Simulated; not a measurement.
**Li started on a H site next to Li started on a H site in rocksalt NaH, 64 atoms, charge 0**

Method: DFT, PBEsol, PAW, plane waves.

Input file:

```yaml
crystal:
  lattice:
    - [9.585534, 0.000000, 0.000000]
    - [0.000000, 9.585534, 0.000000]
    - [0.000000, 0.000000, 9.585534]
  atoms:
    - { symbol: H, position: [0.247008, 0.001935, 0.000623] }
    - { symbol: H, position: [0.248033, 0.999485, 0.501914] }
    - { symbol: H, position: [0.244407, 0.500698, 0.004660] }
    - { symbol: H, position: [0.749884, 0.002550, 0.000947] }
    - { symbol: H, position: [0.749166, 0.001816, 0.502523] }
    - { symbol: H, position: [0.750312, 0.500399, 0.002360] }
    - { symbol: H, position: [0.751134, 0.496113, 0.501148] }
    - { symbol: H, position: [0.001568, 0.249381, 0.996054] }
    - { symbol: H, position: [0.001359, 0.747139, 0.999273] }
    - { symbol: H, position: [0.998244, 0.751793, 0.499891] }
    - { symbol: H, position: [0.499526, 0.250734, 0.993754] }
    - { symbol: H, position: [0.501221, 0.248586, 0.499532] }
    - { symbol: H, position: [0.498492, 0.749361, 0.002033] }
    - { symbol: H, position: [0.497191, 0.749154, 0.500678] }
    - { symbol: H, position: [0.001317, 0.002139, 0.247236] }
    - { symbol: H, position: [0.002036, 0.001676, 0.748586] }
    - { symbol: H, position: [0.001586, 0.498970, 0.251664] }
    - { symbol: H, position: [0.995294, 0.499890, 0.751648] }
    - { symbol: H, position: [0.497430, 0.001572, 0.252116] }
    - { symbol: H, position: [0.499110, 0.998278, 0.751212] }
    - { symbol: H, position: [0.503582, 0.501513, 0.247111] }
    - { symbol: H, position: [0.500233, 0.499719, 0.753579] }
    - { symbol: H, position: [0.250712, 0.252536, 0.247965] }
    - { symbol: H, position: [0.250700, 0.248372, 0.752067] }
    - { symbol: H, position: [0.249355, 0.750778, 0.250878] }
    - { symbol: H, position: [0.248727, 0.750963, 0.749768] }
    - { symbol: H, position: [0.752889, 0.247343, 0.251381] }
    - { symbol: H, position: [0.747563, 0.253402, 0.748311] }
    - { symbol: H, position: [0.749950, 0.754483, 0.253228] }
    - { symbol: H, position: [0.752157, 0.749464, 0.751316] }
    - { symbol: Li, position: [0.248296, 0.499467, 0.500058] }
    - { symbol: Li, position: [0.997545, 0.250851, 0.503146] }
    - { symbol: Na, position: [0.999682, 0.997262, 0.002184] }
    - { symbol: Na, position: [0.005309, 0.000408, 0.500741] }
    - { symbol: Na, position: [0.000343, 0.499076, 0.999941] }
    - { symbol: Na, position: [0.001664, 0.498218, 0.501692] }
    - { symbol: Na, position: [0.501537, 0.999601, 0.002619] }
    - { symbol: Na, position: [0.499015, 0.999877, 0.497431] }
    - { symbol: Na, position: [0.502372, 0.503968, 0.997890] }
    - { symbol: Na, position: [0.495700, 0.498889, 0.499476] }
    - { symbol: Na, position: [0.247651, 0.247307, 0.000498] }
    - { symbol: Na, position: [0.252857, 0.252219, 0.500663] }
    - { symbol: Na, position: [0.250345, 0.751238, 0.003664] }
    - { symbol: Na, position: [0.246526, 0.750174, 0.501579] }
    - { symbol: Na, position: [0.750861, 0.250124, 0.002108] }
    - { symbol: Na, position: [0.747584, 0.246942, 0.498853] }
    - { symbol: Na, position: [0.751016, 0.751353, 0.003260] }
    - { symbol: Na, position: [0.749290, 0.753034, 0.504558] }
    - { symbol: Na, position: [0.250146, 0.999502, 0.249226] }
    - { symbol: Na, position: [0.249247, 0.998865, 0.751608] }
    - { symbol: Na, position: [0.250811, 0.498175, 0.250157] }
    - { symbol: Na, position: [0.244610, 0.502622, 0.749352] }
    - { symbol: Na, position: [0.748321, 0.997624, 0.244535] }
    - { symbol: Na, position: [0.748372, 0.001901, 0.749487] }
    - { symbol: Na, position: [0.750185, 0.502423, 0.252232] }
    - { symbol: Na, position: [0.745732, 0.500921, 0.751227] }
    - { symbol: Na, position: [0.996892, 0.250856, 0.247539] }
    - { symbol: Na, position: [0.998101, 0.249103, 0.750591] }
    - { symbol: Na, position: [0.999995, 0.746673, 0.249351] }
    - { symbol: Na, position: [0.998625, 0.747216, 0.747907] }
    - { symbol: Na, position: [0.502269, 0.246158, 0.250681] }
    - { symbol: Na, position: [0.499504, 0.249890, 0.749121] }
    - { symbol: Na, position: [0.502509, 0.750791, 0.249089] }
    - { symbol: Na, position: [0.497403, 0.751599, 0.750596] }
  symmetry: { detect: false }
kpoints:
  mp_grid: { grid: [1, 1, 1], shift: [0.25, 0.25, 0.25] }
hamiltonian:
  xc: pbesol
scf:
  occupations: { method: fermi_dirac, width: 0.01 }
relax:
  f_tol: 0.03
  max_steps: 80
  escape_saddle: false
  adjacent_minimum: "off"
output:
  forces: true
  eigenvalues: true
  populations: true
  write_density: true
  write_potential: true
  elf: true
  volumetric_format: npy
```

Command:

```sh
dft run in.yaml --threads 8 --pin off --max-ram 13300MiB --runs-dir r --events-out ev --progress --plain
```

Output (machine lines and repeated set-up lines are left out; […] marks rows cut from tables):

```
Pseudopotentials: kind: paw
Functional definition: PBEsol
  exchange = pbesol_x
  correlation = pbesol_c
Crystal: 64 atoms, lattice volume = 880.742 Å³
Basis set: ecut = 420 eV, 17077 PW (Γ), exchange–correlation on 144×144×144 points (8 copies of the dense FFT grid, shifted against one another)
Bands: 226, of which v1, the nominal top of the filled ones, is band 162 counted from 1 (161 counted from 0)
Symmetry: 1 space group operations
k-points: 1
Non-local potential: H, projectors of the file, l = 0: 2, l = 1: 1
Non-local potential: Li, projectors of the file, l = 0: 3, l = 1: 2, l = 2: 1
[…]
Initial density: superposition of atomic densities (neutral atoms: chi_scale 0, normalization atom), corrected by the library's trained network
Initial wavefunctions: pseudopotential atomic-orbital guess
Functional: x = pbesol(κ = 0.804, μ = 0.12345679012345678), c = pbesol(β = 0.046)
SCF iter   1: F=—  HF=-48107.650673 eV  |F-HF|=—  |Δ(HF+E_count)|=         —  Δρ=8.32e-3  dr2=1.32e0  ethr=1.77e-3  ⟨swp⟩=5.0  Hψ=885  notcnv=0  defer=38
[…]
SCF iter   2: F=—  HF=-48107.279997 eV  |F-HF|=—  |Δ(HF+E_count)|=   3.71e-1  Δρ=3.35e-3  dr2=2.32e-1  ethr=4.08e-4  ⟨swp⟩=2.0  Hψ=265  notcnv=0  defer=58
[…]
SCF 1 converged in 6 iterations: F = -48107.204149 eV  dr2 = 7.66e-6
[…]
relax step   1: F+E_penalty+E_count = -48107.20414938 eV  Δ(F+E_penalty+E_count) = +0.000e0 eV  max|allowed force component| = 1.434e0 eV/Å  Δτ_max = 0.0000 Å  (6 SCF iters, dr2 threshold 2.25e-5 eV, accepted)
Initial density: handed on by an earlier stage of this run
Initial wavefunctions: those handed on with the density
[…]
[…]
SCF 2 converged in 5 iterations: F = -48108.748749 eV  dr2 = 1.32e-5
relax step   2: F+E_penalty+E_count = -48108.74874863 eV  Δ(F+E_penalty+E_count) = -1.545e0 eV  max|allowed force component| = 7.242e-1 eV/Å  Δτ_max = 0.1950 Å  (5 SCF iters, dr2 threshold 1.00e-4 eV, accepted)
[…]
[…]
relax step   3: F+E_penalty+E_count = -48109.37298154 eV  Δ(F+E_penalty+E_count) = -6.242e-1 eV  max|allowed force component| = 3.015e-1 eV/Å  Δτ_max = 0.1947 Å  (5 SCF iters, dr2 threshold 3.28e-5 eV, accepted)
[…]
relax step   4: F+E_penalty+E_count = -48109.65319638 eV  Δ(F+E_penalty+E_count) = -2.802e-1 eV  max|allowed force component| = 1.835e-1 eV/Å  Δτ_max = 0.1948 Å  (5 SCF iters, dr2 threshold 1.57e-5 eV, accepted)
[…]
relax step   5: F+E_penalty+E_count = -48109.71046500 eV  Δ(F+E_penalty+E_count) = -5.727e-2 eV  max|allowed force component| = 1.655e-1 eV/Å  Δτ_max = 0.1940 Å  (6 SCF iters, dr2 threshold 5.83e-6 eV, accepted)
[…]
relax step   6: F+E_penalty+E_count = -48109.77109823 eV  Δ(F+E_penalty+E_count) = -6.063e-2 eV  max|allowed force component| = 2.862e-1 eV/Å  Δτ_max = 0.1903 Å  (6 SCF iters, dr2 threshold 1.01e-5 eV, accepted)
[…]
relax step   7: F+E_penalty+E_count = -48109.90453418 eV  Δ(F+E_penalty+E_count) = -1.334e-1 eV  max|allowed force component| = 3.982e-1 eV/Å  Δτ_max = 0.1948 Å  (5 SCF iters, dr2 threshold 6.67e-5 eV, accepted)
[…]
relax step   8: F+E_penalty+E_count = -48110.10587050 eV  Δ(F+E_penalty+E_count) = -2.013e-1 eV  max|allowed force component| = 4.247e-1 eV/Å  Δτ_max = 0.1945 Å  (4 SCF iters, dr2 threshold 1.00e-4 eV, accepted)
[…]
relax step   9: F+E_penalty+E_count = -48110.35557630 eV  Δ(F+E_penalty+E_count) = -2.497e-1 eV  max|allowed force component| = 3.981e-1 eV/Å  Δτ_max = 0.1947 Å  (4 SCF iters, dr2 threshold 1.00e-4 eV, accepted)
[…]
relax step  10: F+E_penalty+E_count = -48110.63470693 eV  Δ(F+E_penalty+E_count) = -2.791e-1 eV  max|allowed force component| = 3.816e-1 eV/Å  Δτ_max = 0.1949 Å  (4 SCF iters, dr2 threshold 1.00e-4 eV, accepted)
[…]
relax step  11: F+E_penalty+E_count = -48110.92955524 eV  Δ(F+E_penalty+E_count) = -2.948e-1 eV  max|allowed force component| = 3.961e-1 eV/Å  Δτ_max = 0.1955 Å  (4 SCF iters, dr2 threshold 1.00e-4 eV, accepted)
[…]
relax step  12: F+E_penalty+E_count = -48111.17407344 eV  Δ(F+E_penalty+E_count) = -2.445e-1 eV  max|allowed force component| = 3.644e-1 eV/Å  Δτ_max = 0.1956 Å  (4 SCF iters, dr2 threshold 1.00e-4 eV, accepted)
[…]
relax step  13: F+E_penalty+E_count = -48111.41785218 eV  Δ(F+E_penalty+E_count) = -2.438e-1 eV  max|allowed force component| = 3.235e-1 eV/Å  Δτ_max = 0.1953 Å  (4 SCF iters, dr2 threshold 1.00e-4 eV, accepted)
[…]
relax step  14: F+E_penalty+E_count = -48111.60311006 eV  Δ(F+E_penalty+E_count) = -1.853e-1 eV  max|allowed force component| = 2.630e-1 eV/Å  Δτ_max = 0.2000 Å  (4 SCF iters, dr2 threshold 8.25e-5 eV, accepted)
[…]
relax step  15: F+E_penalty+E_count = -48111.74386571 eV  Δ(F+E_penalty+E_count) = -1.408e-1 eV  max|allowed force component| = 1.494e-1 eV/Å  Δτ_max = 0.2000 Å  (4 SCF iters, dr2 threshold 4.57e-5 eV, accepted)
[…]
relax step  16: F+E_penalty+E_count = -48111.81889635 eV  Δ(F+E_penalty+E_count) = -7.503e-2 eV  max|allowed force component| = 4.142e-2 eV/Å  Δτ_max = 0.2000 Å  (5 SCF iters, dr2 threshold 7.20e-6 eV, accepted)
[…]
relax step  17: F+E_penalty+E_count = -48111.82249299 eV  Δ(F+E_penalty+E_count) = -3.597e-3 eV  max|allowed force component| = 5.469e-2 eV/Å  Δτ_max = 0.1453 Å  (6 SCF iters, accepted)
[…]
[…]
SCF 18 converged in 6 iterations: F = -48111.825598 eV  dr2 = 7.78e-9
relax step  18: F+E_penalty+E_count = -48111.82559752 eV  Δ(F+E_penalty+E_count) = -3.105e-3 eV  max|allowed force component| = 4.767e-2 eV/Å  Δτ_max = 0.0328 Å  (6 SCF iters, accepted)
[…]
[…]
SCF 19 converged in 4 iterations: F = -48111.831578 eV  dr2 = 8.13e-7
  greatest PAW one-centre occupation: 1.000 electrons in one spin orbital (limit 2), on the Li atom at site 31 (counted from 0), in its partial waves of l = 0
relax step  19: F+E_penalty+E_count = -48111.83157822 eV  Δ(F+E_penalty+E_count) = -5.981e-3 eV  max|allowed force component| = 4.590e-3 eV/Å  Δτ_max = 0.0282 Å  (4 SCF iters, dr2 threshold 1.73e-6 eV, accepted)
[…]
preconditioner: auto → Resta (q_TF=auto, 2.309 Å⁻¹)  ε∞=2.6  [insulator: Δε(μ)=1.237 eV  Ē_g=7.956 eV  σ=0.010 eV  W_gap=1.00  n_scr=178 (ndim 8)  ℏωp=10.0 eV  f_vac=0.000  D(μ)=0.00/eV (n_scr^D=0)  ε∞_Penn≈2.6]
SCF iter   2: F=—  HF=-48111.831578 eV  |F-HF|=—  |Δ(HF+E_count)|=   1.88e-4  Δρ=6.23e-6  dr2=3.03e-7  ethr=2.67e-10  ⟨swp⟩=2.0  Hψ=328  notcnv=0
SCF iter   3: F=-48111.831578 eV  HF=-48111.831578 eV  |F-HF|=3.24e-8  |Δ(HF+E_count)|=   1.76e-7  Δρ=2.43e-6  dr2=5.86e-8  ethr=3.09e-11  ⟨swp⟩=5.0  Hψ=915  notcnv=0
SCF 20 converged in 3 iterations: F = -48111.831578 eV  dr2 = 5.86e-8
relax step  20: F+E_penalty+E_count = -48111.83157837 eV  Δ(F+E_penalty+E_count) = -1.525e-7 eV  max|allowed force component| = 4.536e-3 eV/Å  Δτ_max = 0.0000 Å  (3 SCF iters, accepted)
SCF converged after 3 iterations
Free energy (F): -48111.831578 eV
Harris-Foulkes:  -48111.831578 eV  (|F-HF|=3.24e-8)
Internal energy: -48111.831578 eV  (E = F + TS)
E sigma→0 (E₀):  -48111.831578 eV
Fermi energy:    4.267891 eV
--- Per-component energies (eV) ---
  E_band       = -7312.816537
  E_kinetic    = 4310.889858
  E_local      = -42493.217584  (includes V_loc(G=0)·N_el)
  E_nonlocal   = 3686.533566
  E_hartree    = 15214.634855
  E_xc         = -1517.171101
  E_vxc        = -1964.998336  (∫ρ·V_xc dr)
  E_paw        = -8159.669752  (= ΣΔE_a)
  E_vpaw       = -1281.260753  (= ΣTr[D̂ρ^β])
  E_aug_tail   = -0.031810  (compensation charges beyond the density's cutoff)
  E_ewald      = -19155.549810
  E_core_change = 1.750201  (= ΣΔE_core)
  E_smearing   = -0.000000  (= −TS)
  E_closure    = 0.000000  (closes the sum)
  Σ components = -48111.831578   (vs F -48111.831578, Δ=0.00e0)
--- Forces (eV/Å), atoms counted from 1 ---
  atom   1  H     -0.00056843    -0.00058130     0.00070904
  atom   2  H      0.00056863    -0.00241202     0.00022956
  atom   3  H     -0.00098953    -0.00106737    -0.00105662
  atom   4  H     -0.00067880     0.00059755     0.00035403
  atom   5  H     -0.00073614    -0.00014617     0.00168032
  atom   6  H     -0.00061878     0.00001258     0.00064825
  atom   7  H     -0.00184845     0.00096821     0.00045728
  atom   8  H      0.00047817     0.00068848    -0.00011763
  atom   9  H      0.00029423     0.00083518    -0.00055545
  atom  10  H      0.00050232     0.00114788    -0.00074555
  atom  11  H      0.00143276     0.00020741    -0.00048599
  atom  12  H      0.00037729    -0.00019862    -0.00078248
  atom  13  H      0.00106984    -0.00079790    -0.00067778
  atom  14  H      0.00075063    -0.00013076    -0.00081147
  atom  15  H      0.00112099    -0.00030734    -0.00121548
  atom  16  H      0.00017282    -0.00007477     0.00081351
  atom  17  H      0.00174335     0.00453582    -0.00009754
  atom  18  H     -0.00303694     0.00050219     0.00035521
  atom  19  H      0.00041768    -0.00086991     0.00039129
  atom  20  H      0.00029525    -0.00056826    -0.00038705
  atom  21  H     -0.00051108     0.00033928    -0.00003550
  atom  22  H      0.00008629     0.00068548     0.00013894
  atom  23  H      0.00440817     0.00217337     0.00116983
  atom  24  H      0.00055373    -0.00378473     0.00065725
  atom  25  H     -0.00032145    -0.00084897    -0.00011731
[…]
  atom  41  Na     0.00092051    -0.00017272     0.00024234
  atom  42  Na    -0.00045030     0.00105864    -0.00022507
  atom  43  Na    -0.00014132     0.00019801    -0.00101491
  atom  44  Na     0.00054641    -0.00032211    -0.00102198
  atom  45  Na     0.00023401     0.00051380     0.00148925
  atom  46  Na     0.00082616    -0.00009679     0.00095381
  atom  47  Na     0.00090506    -0.00042945     0.00000795
  atom  48  Na     0.00015445    -0.00063559    -0.00036636
  atom  49  Na     0.00058323    -0.00081640    -0.00029980
  atom  50  Na     0.00041145    -0.00058771     0.00027365
  atom  51  Na     0.00057265     0.00061259    -0.00158689
  atom  52  Na    -0.00104767    -0.00161986    -0.00295608
  atom  53  Na     0.00156415     0.00080389     0.00057328
  atom  54  Na     0.00053207    -0.00031197    -0.00020032
  atom  55  Na    -0.00056717     0.00076156    -0.00012886
  atom  56  Na    -0.00002112     0.00005298    -0.00002890
  atom  57  Na     0.00095783     0.00129393     0.00241255
  atom  58  Na    -0.00056014    -0.00047991     0.00170303
  atom  59  Na     0.00035148     0.00049024     0.00031607
  atom  60  Na    -0.00117578     0.00029994     0.00029778
  atom  61  Na    -0.00018132     0.00068538     0.00019906
  atom  62  Na    -0.00006025    -0.00131505     0.00070591
  atom  63  Na    -0.00022108     0.00004191     0.00025686
  atom  64  Na    -0.00061921    -0.00043786    -0.00042498
  max |Σ_I F_I| component: 7.28e-6 eV/Å
--- Band table (eV) ---
  k-point 0: bands = ["-48.9203", "-48.9179", "-48.9126", "-48.9120", "-48.9119", "-48.9113", "-48.9091", "-48.9090", "-48.9086", "-48.9084", "-48.9024", "-48.9014", "-48.8922", "-48.8920", "-48.8840", "-48.8822", "-48.8610", "-48.8589", "-48.8472", "-48.8462", "-48.8218", "-48.8212", "-48.8197", "-48.8191", "-48.8174", "-48.8167", "-48.7516", "-48.7489", "-48.6523", "-48.6509", "-48.6507", "-48.6 …
--- Relaxed structure (20 steps of the walk, 20 accepted, 0 SCFs on fresh bases) ---
  F+E_penalty+E_count = -48111.83157837 eV   max|allowed force component| = 4.536e-3 eV/Å
  atoms:
    - { symbol: H, position: [0.24631797035585137, 0.008272688431843212, 0.0007278223106019452] }
    - { symbol: H, position: [0.260444324416974, 0.9837760768167207, 0.5008606360190705] }
    - { symbol: H, position: [0.25820936799610605, 0.5087729685734819, 0.0012136063017119158] }
    - { symbol: H, position: [0.7463377738071242, -0.0031946211687990307, -5.2424266845422696e-5] }
    - { symbol: H, position: [0.7471566271024569, -0.002339168920593868, 0.5003184123418712] }
    - { symbol: H, position: [0.7577401033158593, 0.49684475108994486, 0.0007515017169231035] }
    - { symbol: H, position: [0.7332236893011586, 0.5109361942473553, 0.5008937174464984] }
    - { symbol: H, position: [-0.009111557907421979, 0.24139457234829287, 0.9997010487510671] }
    - { symbol: H, position: [0.002755769644933323, 0.7418520224770182, 1.0000693796294118] }
    - { symbol: H, position: [0.988586272954214, 0.7664030324677846, 0.5000228753649983] }
    - { symbol: H, position: [0.4912980151473374, 0.253292431683376, 1.000058525238317] }
    - { symbol: H, position: [0.5159444633526769, 0.23915068211568177, 0.49997840809263866] }
    - { symbol: H, position: [0.502704199360386, 0.7533591995524075, 0.0008963614811348087] }
    - { symbol: H, position: [0.5019229706496549, 0.7524997894899434, 0.5004462712345327] }
    - { symbol: H, position: [-0.00540252361511112, -0.012456320819139829, 0.2403542894382351] }
    - { symbol: H, position: [-0.005242826933016122, -0.012071979790126041, 0.7591753534461286] }
    - { symbol: H, position: [0.012255443331501005, 0.48765759911409134, 0.24962013218152432] }
    - { symbol: H, position: [1.0119041298802038, 0.48710706037421614, 0.7511985183599427] }
    - { symbol: H, position: [0.49525475215678205, 0.004068371834432315, 0.24930312494059734] }
    - { symbol: H, position: [0.4956181612122407, 1.0043845404917178, 0.7515059486532534] }
    - { symbol: H, position: [0.5117599368204963, 0.5048024791793537, 0.24161647045284818] }
    - { symbol: H, position: [0.5120193076135485, 0.5049033855335271, 0.7605611024358948] }
    - { symbol: H, position: [0.23706697113591385, 0.26278611597104706, 0.24952190045918876] }
    - { symbol: H, position: [0.2366554640559143, 0.26239143028918, 0.7511785778106798] }
    - { symbol: H, position: [0.2543093589764466, 0.7622985970225032, 0.24162847189753317] }
    - { symbol: H, position: [0.2544395420199396, 0.7626323027772102, 0.7605232363426773] }
    - { symbol: H, position: [0.7370677077832176, 0.24520004564224893, 0.24031813971768434] }
    - { symbol: H, position: [0.7374146362914598, 0.2453713895595133, 0.7592072356570192] }
    - { symbol: H, position: [0.7534761791929132, 0.7457684416383784, 0.24931496351055088] }
    - { symbol: H, position: [0.7538163452672533, 0.7460954144481147, 0.7514978819111108] }
    - { symbol: Li, position: [0.12379300285170591, 0.37436453907976214, 0.3611612692240274] }
    - { symbol: Li, position: [1.125346650868242, 0.3757429066071076, 0.6395419258988898] }
    - { symbol: Na, position: [0.9965960687727953, 0.9871953291667473, -0.00019932562275539446] }
    - { symbol: Na, position: [0.0013632054492182812, 0.007365976805738696, 0.500220369889661] }
    - { symbol: Na, position: [0.005206732818083655, 0.49440421702395304, 1.0004838472071145] }
    - { symbol: Na, position: [-0.037915986062307144, 0.5375050319314565, 0.5005315963465085] }
    - { symbol: Na, position: [0.49673549881907825, 1.0028765210455177, 0.0004108931075104341] }
    - { symbol: Na, position: [0.5067679828241002, 0.9928681584746918, 0.5004065649941536] }
    - { symbol: Na, position: [0.5124587174132288, 0.5030523172253936, 1.0010544889395698] }
    - { symbol: Na, position: [0.49231495188730034, 0.49825953473123963, 0.5006076074272189] }
    - { symbol: Na, position: [0.2438688054548815, 0.2557000967220094, 0.00038479666937923587] }
    - { symbol: Na, position: [0.28705105177837925, 0.2125872825727809, 0.5003422095111584] }
    - { symbol: Na, position: [0.2524653688361376, 0.7629916294843302, 0.0010368821906630125] }
    - { symbol: Na, position: [0.24773463017181252, 0.7428275226488925, 0.500599410541892] }
    - { symbol: Na, position: [0.7366468246768814, 0.24711771452682893, -0.0002102420293712851] }
    - { symbol: Na, position: [0.7568227354952386, 0.25185290060705595, 0.5002220450843624] }
    - { symbol: Na, position: [0.752311523881506, 0.747275846107892, 0.00040818620909094085] }
    - { symbol: Na, position: [0.7423380244607805, 0.7572905978043678, 0.5004366722684432] }
    - { symbol: Na, position: [0.24489979347498822, 1.0007995726135845, 0.24992494472615198] }
    - { symbol: Na, position: [0.24515888849852313, 1.0010027304103288, 0.7511167760480709] }
    - { symbol: Na, position: [0.27923242740985227, 0.5297458790354002, 0.22932970766579958] }
    - { symbol: Na, position: [0.27964776728276486, 0.53024790048424, 0.77336510555074] }
    - { symbol: Na, position: [0.7439485807010034, 0.9945023083522015, 0.25080735218052547] }
    - { symbol: Na, position: [0.7441132763247031, -0.005309565163783197, 0.7494678034257692] }
    - { symbol: Na, position: [0.7502829786245337, 0.4954238667340927, 0.24996456512881332] }
    - { symbol: Na, position: [0.7504021803255677, 0.49570121769070874, 0.751172706105413] }
    - { symbol: Na, position: [0.9693969232643487, 0.21988344297553464, 0.2275391823723258] }
    - { symbol: Na, position: [0.9699175472685415, 0.2204730924774961, 0.7715263548166089] }
    - { symbol: Na, position: [1.0038573958483752, 0.749174504844736, 0.24969577066795587] }
    - { symbol: Na, position: [1.0041730564842046, 0.7494072333477662, 0.7508983503874916] }
    - { symbol: Na, position: [0.49870956670678135, 0.2544036762929805, 0.2496431901388471] }
    - { symbol: Na, position: [0.49886498833449916, 0.2547411430559375, 0.7508577583497504] }
    - { symbol: Na, position: [0.5049696674151538, 0.755501838506305, 0.25134921895631973] }
    - { symbol: Na, position: [0.5050775969520813, 0.7556325433059775, 0.7500065267450995] }
--- Löwdin populations: 64 sites ---
  site symbol       q [e]
     0      H      1.5524
     1      H      1.5598
[…]
    62     Na      8.4226
    63     Na      8.4205
  spilling = 0.004145 (of n_electrons = 324.000000)
```

Total energies depend on the potentials used, so only differences within one code and one set of settings carry meaning.

One k point and one spin start were run, so the state needn't be the lowest, and an added charge can sit in a band of the host.

Time: 100 s of wall time on 8 threads of an EPYC 7R43 processor, on a host shared with other runs; peak host memory 1.5 GiB.
